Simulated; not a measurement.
ZrS2 as a 2H monolayer, relaxed with r2SCAN in a plane-wave code. The sheet's in-plane cell has a = 3.578 Å, b = 3.578 Å (γ = 120.0°), and its outermost atoms lie 3.13 Å apart along the normal. Around Zr lie 6 S at 2.59 Å; around S lie 3 Zr at 2.59 Å.

The axes x, y and z are those of this cell:
```
CELL_PARAMETERS angstrom
3.57778 0.00000 0.00000
-1.78889 3.09844 0.00000
0.00000 0.00000 30.93155
ATOMIC_POSITIONS crystal
Zr 0.33333 0.66667 0.29097
S 0.66667 0.33333 0.34150
S 0.66667 0.33333 0.24043
```
Two periodic directions, a and b.

Unstrained: With PBE the valence top lies at Γ–K (0.36 of the way from Γ) and the conduction bottom at Γ–M (0.76 of the way from Γ), 0.964 eV higher; the smallest vertical gap, at Γ–K (0.60 of the way from Γ), is 1.160 eV. r2SCAN gives an indirect gap of 1.270 eV, from Γ–K (0.36 of the way from Γ) to Γ–M (0.76 of the way from Γ); the least direct gap is 1.459 eV at Γ–K (0.60 of the way from Γ). The HSE06 gap is indirect, 1.804 eV (Γ–K (0.36 of the way from Γ) to Γ–M (0.76 of the way from Γ)), below the direct gap of 2.070 eV at Γ–K (0.60 of the way from Γ). Meshes: PBE 12×12×1, r2SCAN 12×12×1, HSE06 6×6×1. Strains are changes of length per length. After each strain the atoms were relaxed again with r2SCAN within the symmetry that the strain leaves, so tilts or polar shifts that break it weren't tested; points keep the names that they have in the unstrained zone. Simulation only: spin-unpolarised, and no claim that this is the phase found in nature.

(1) Estimate what in-plane biaxial -2.5 % does to the gap.

(2) Estimate what in-plane biaxial -1.5 % does to the gap.

(3) Apply uniaxial +5.0 % along x, other directions held. How far does the gap move, against the unstrained cell?

(4) Apply in-plane biaxial +2.5 %. How far does the gap move, against the unstrained cell?

(5) Order the strained cells by their HSE06 gap, smallest first.
A. in-plane biaxial -2.5 %
B. in-plane biaxial +2.5 %
C. in-plane biaxial -1.5 %
D. uniaxial +5.0 % along x, other directions held

Results:

(1) PBE: the gap goes from 0.964 to 0.973 eV (+0.009 eV); the edges go from Γ–K (0.36) → Γ–M (0.76) to Γ–K (0.34) → Γ–M (0.75). r2SCAN: the gap goes from 1.270 to 1.283 eV (+0.013 eV); the edges go from Γ–K (0.36) → Γ–M (0.76) to Γ–K (0.34) → Γ–M (0.75). HSE06: the gap goes from 1.804 to 1.796 eV (-0.008 eV); the edges go from Γ–K (0.36) → Γ–M (0.76) to Γ–K (0.34) → Γ–M (0.75). The r2SCAN energy rises by 18.8 meV an atom.

(2) PBE: the gap goes from 0.964 to 0.975 eV (+0.011 eV); the edges go from Γ–K (0.36) → Γ–M (0.76) to Γ–K (0.36) → Γ–M (0.75). r2SCAN: the gap goes from 1.270 to 1.283 eV (+0.013 eV); the edges go from Γ–K (0.36) → Γ–M (0.76) to Γ–K (0.36) → Γ–M (0.75). HSE06: the gap goes from 1.804 to 1.807 eV (+0.003 eV); the edges go from Γ–K (0.36) → Γ–M (0.76) to Γ–K (0.36) → Γ–M (0.75). The r2SCAN energy rises by 6.6 meV an atom.

(3) PBE: the gap goes from 0.964 to 0.854 eV (-0.110 eV); the edges go from Γ–K (0.36) → Γ–M (0.76) to (-0.115, 0.234, 0) → (0.344, 0.078, 0). r2SCAN: the gap goes from 1.270 to 1.147 eV (-0.123 eV); the edges go from Γ–K (0.36) → Γ–M (0.76) to (-0.115, 0.234, 0) → (0.344, 0.078, 0). HSE06: the gap goes from 1.804 to 1.710 eV (-0.094 eV); the edges go from Γ–K (0.36) → Γ–M (0.76) to (-0.115, 0.234, 0) → (0.344, 0.078, 0). The r2SCAN energy rises by 24.4 meV an atom.

(4) PBE: the gap goes from 0.964 to 0.918 eV (-0.046 eV); the edges go from Γ–K (0.36) → Γ–M (0.76) to Γ–K (0.34) → Γ–M (0.77). HSE06: the gap goes from 1.804 to 1.768 eV (-0.036 eV); the edges go from Γ–K (0.36) → Γ–M (0.76) to Γ–K (0.34) → Γ–M (0.77).

(5) D (1.71 eV), B (1.77 eV), A (1.80 eV), C (1.81 eV).

Where an edge lies off the special points, it is a point of the mesh or the k point where a search put PBE's edge or least direct gap, reused for the other functionals, whose own edges may lie a little apart.

Coordinates of k points refer to the reciprocal vectors of the primitive cell of the runs.

The meshes of the hybrids are coarse, so their gaps aren't converged to the digits shown.

For some runs the program warns that the potential is rough where the density is thin, which bears on empty states near the vacuum.

Wall time of the runs with 3 atoms in the input: PBE single point (5 runs), 4 to 8.3 s each; r2SCAN single point (4 runs), 9.1 to 21 s each; HSE06 single point (5 runs), 1.8 to 4.3 min each. They ran on 4 threads of Arm Neoverse V1. Launch command: `dft run input.yaml --threads 4 --pin off --max-ram 5529MiB --backend cpu --events-out ev --progress --plain --runs-dir out`. Each time covers all that its run computed. The hosts were shared, and the program was a development build.
